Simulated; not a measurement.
Level of theory: DFT PBE, scalar-relativistic, plane waves, PAW. Settings: cutoff 420 eV, Γ-centred meshes spaced at most about 0.3 Å⁻¹ (2π included), Gaussian smearing. No spin polarisation.

Temperature and zero-point effects are left out.

Two relaxed structures of Cd₃TeSe₂:

A. Space group I-4m2 (No. 119), tetragonal, a = 4.487 Å, c = 18.963 Å. Around Cd on a site of symmetry 2mm lie 2 Se at 2.70 Å and 2 Te at 2.83 Å; Cd on a site of symmetry -4m2 is surrounded by 4 Se at 2.70 Å; Te is surrounded by 4 Cd at 2.83 Å; around Se lie 4 Cd at 2.70 Å.

B. Space group P6_3mc (No. 186), hexagonal, a = 4.482 Å, c = 21.979 Å. Cd on its first site has 1 Se at 2.68 Å and 3 Te at 2.81 Å; Cd on its second site is surrounded by 3 Se at 2.72 Å and 1 Te at 2.87 Å; around Cd on its third site lie 4 Se at 2.69–2.72 Å; Te is surrounded by 4 Cd at 2.81–2.87 Å; around Se on its first site lie 4 Cd at 2.68–2.72 Å; 1 more site not described.

Question: Which would you expect to be lower, and how large is the difference?

Answer: A is lower, by 6 meV/atom. A has Te and Se ordered on zinc blende sites, space group I-4m2 (No. 119), 31.8 Å³/atom and a gap of 0.39 eV on its mesh; B has Te and Se ordered on wurtzite sites, space group P6_3mc (No. 186), 31.9 Å³/atom and a gap of 0.12 eV. Both come from invented guesses.

These runs have no spin–orbit coupling, which can matter for Te. Kohn–Sham gaps at this level usually fall short of measured ones. The missing spin–orbit coupling can work the other way here. Cells relaxed within their symmetry can be saddle points.
